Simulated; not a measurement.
Method: PBE, no spin polarisation; PAW, plane waves to 420 eV, 3×3×3 Γ-centred mesh, fermi-dirac occupations (width 0.1 eV), atoms fixed.

Computed maps in the lattice plane spanned by a (left to right, 8.09 Å, 25 points from zero) and b (bottom to top, 8.09 Å, 25 points from zero), 109° apart, at height 0.354 along c. The fields are smooth PAW ones with compensation charges, not the true ones near nuclei.

Valence density. Digits on a logarithmic scale: 0 up to 0.03 e/Å³, each further digit a factor of 1.6, 9 from 1.3 e/Å³ up:
```
3222222235899996323333433
3221122224688753222333443
3221222233455422222233444
4322223333333211112234555
4323344554432211111234565
4334556665432111111234565
3345678876542111111234444
3456899996542111111223333
3457999996532111122222222
3468999986432112223332222
3568999975432222334433223
3567898754322233445443323
3456666543222234555554333
4455554432222345666654333
5444443322223345677654455
6543332222223456676655678
8532222222223456666657999
8532222222233455665568999
6422223333333445555569999
4322233333334455544468997
3222233333346787543456664
3222333444479999643344443
3222333444699999743334433
3222233335899999643334433
3222223335999998533334433
```

ELF. Ten even steps from '0' (0.00) to '9' (0.81):
```
1111232101699972013455542
0001111000366520023444311
0000111110111000123331111
1001234543110001122210111
1014677777642111111100222
1147865567874211111001221
1378643345875211111000111
2686410134775211111000000
4874100024774211233210001
6863000035763112456542112
6753100347742124678765323
5764333467531246888876422
3676555776322367876776311
1368888753112577655675200
1136876421113676545663111
3113542100124676545641255
5101211000124676567623788
5101110011234677787326898
3001111122222335675126997
1011122344210111232125764
0112234564102453111012321
2222356762137997300001111
3223467741389998401122234
4222456521699798301345565
3212345301799996102456664
```

Task: The cell is Yb₄Sb₃. Which atoms lie within 0.2 Å of this plane, and where (fractions of a and b)?

Result: Sb at (0.23, 0.62), Yb at (0.51, 0.04). The whole cell:
```
CELL_PARAMETERS angstrom
-4.67053 4.66866 4.67017
4.66823 -4.66901 4.66822
4.67119 4.66967 -4.67052
ATOMIC_POSITIONS crystal
Sb 0.22589 0.61667 0.35384
Sb 0.38309 0.22929 0.61528
Sb 0.74109 0.86665 0.10150
Sb 0.16287 0.72530 0.86173
Sb 0.60816 0.31022 0.20438
Sb 0.88205 0.13076 0.75004
Yb 0.15198 0.14669 0.11410
Yb 0.87712 0.52764 0.02070
Yb 0.51074 0.03802 0.35580
Yb 0.00139 0.87007 0.51859
Yb 0.37976 0.52604 0.02357
Yb 0.65341 0.62916 0.64756
Yb 0.95916 0.31777 0.44937
Yb 0.51697 0.02152 0.86865
```

Origin: a strained cell with displaced atoms, so it need not be a known compound. Caveats: no spin polarisation, so a magnetic state may lie lower; the k mesh is coarse if the cell is a metal; atoms or cell far from equilibrium; f levels without a U or exact exchange are poorly placed.

Cost: the run behind this (14 atoms in its input) needed 3.9 min on 2 threads (processor not recorded). The program was a development build.
